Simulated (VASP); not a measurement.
# SnO₂: Mössbauer parameters, by spin-orbit coupling

SnO₂, P4_2/mnm (no. 136), 6 atoms in the cell.

| Spin-orbit coupling | Quadrupole splitting of Sn (mm/s) | Time (s) |
|---|---|---|
| no | 0.539 | 27 |
| yes | 0.539 | 129 |

## Input of the first row

INCAR:
```
SYSTEM = SnO2
GGA = PE
PREC = Accurate
ENCUT = 600
EDIFF = 1E-7
LREAL = .False.
LASPH = .True.
ALGO = Normal
NELM = 120
LWAVE = .False.
LCHARG = .False.
ISMEAR = 0
SIGMA = 0.02
KPAR = 4
LEFG = .True.
QUAD_EFG = -132 -25.58
```

KPOINTS:
```
k-points
0
Gamma
  5 5 8
```

POSCAR:
```
SnO2
1.0
    4.7380000000      0.0000000000      0.0000000000
    0.0000000000      4.7380000000      0.0000000000
    0.0000000000      0.0000000000      3.1865000000
Sn O
2 4
Direct
    0.5000000000      0.5000000000      0.5000000000
    0.0000000000      0.0000000000      0.0000000000
    0.8071000000      0.1929000000      0.5000000000
    0.6929000000      0.6929000000      0.0000000000
    0.1929000000      0.8071000000      0.5000000000
    0.3071000000      0.3071000000      0.0000000000
```

Commands:
```
cat potpaw_PBE.64/Sn_d/POTCAR potpaw_PBE.64/O/POTCAR > POTCAR
mpirun -np 4 vasp_std > vasp.out
```

Changes of the last row against the first:
```
+ LSORBIT = True
+ MAGMOM = 18*0
+ GGA_COMPAT = False
- mpirun -np 4 vasp_std > vasp.out
+ mpirun -np 4 vasp_ncl > vasp.out
```

VASP 6.6.1 took 27 s on 4 cores (AMD EPYC 7R13 (Zen 3)), a shared host.
